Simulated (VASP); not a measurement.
Set up this calculation in VASP 6.6.1, as the native input.

```
Task                   : single point
Functional             : PBE
Potentials or basis    : VASP PAW PBE potentials, release 64 (Ce, O)
Cutoff                 : 520 eV
k mesh                 : 9 × 9 × 9
Occupations            : gaussian, width 0.05 eV
Spin                   : collinear spin, zero start
Starting moments       : [0.0, 0.0] μB
Further INCAR settings : ALGO = Fast; EDIFF = 1e-07
```

The structure of CeO lies in POSCAR:

```
CeO
1.0
    1.2318552300      0.7112119500      3.9303922000
   -1.2318552300      0.7112119500      3.9303922000
    0.0000000000     -1.4224239000      3.9303922000
Ce O
1 1
Direct
    0.5000000000      0.5000000000      0.5000000000
    0.0000000000      0.0000000000      0.0000000000
```

The cell comes from a database or a generator and needn't be the stable form of this composition.

The input as run:

INCAR

```
PREC = Accurate
ENCUT = 520
EDIFF = 1E-7
ISMEAR = 0
SIGMA = 0.05
LREAL = F
LASPH = T
NELM = 120
ALGO = Fast
ISIF = 2
LWAVE = F
LCHARG = T
ISPIN = 2
MAGMOM = 0 0
LORBIT = 11
LMAXMIX = 6
GGA = PE
LELF = T
LVHAR = T
```

KPOINTS

```
Automatic mesh
0
Gamma
  9 9 9
```

Potentials or basis: VASP PAW PBE potentials, release 64 (Ce, O).

Command:

```bash
$ cat potpaw_PBE.64/Ce/POTCAR potpaw_PBE.64/O/POTCAR > POTCAR
$ mpirun -np 1 vasp_std > vasp.out
```

Results of the run:

```
Pressure                                              : 128.3 GPa
Band gap on the k mesh                                : none (metal or under the smearing width)
Net moment                                            : 0.00 μB per cell
Valence electrons inside the program's atomic spheres : Ce 11.62; O 5.00
```

Caveat: the magnetic or orbital state may not be the lowest; the pressure on the cell as given is tens of GPa; spin-orbit coupling is left out, which moves the levels of the heavy elements; without U or exact exchange the f levels are misplaced, which can close gaps and shift moments and volumes.

Run time: 4.2 min on 1 thread of Intel(R) Xeon(R) Platinum 8559C (Emerald Rapids), on a shared host, peak memory 0.27 GiB.
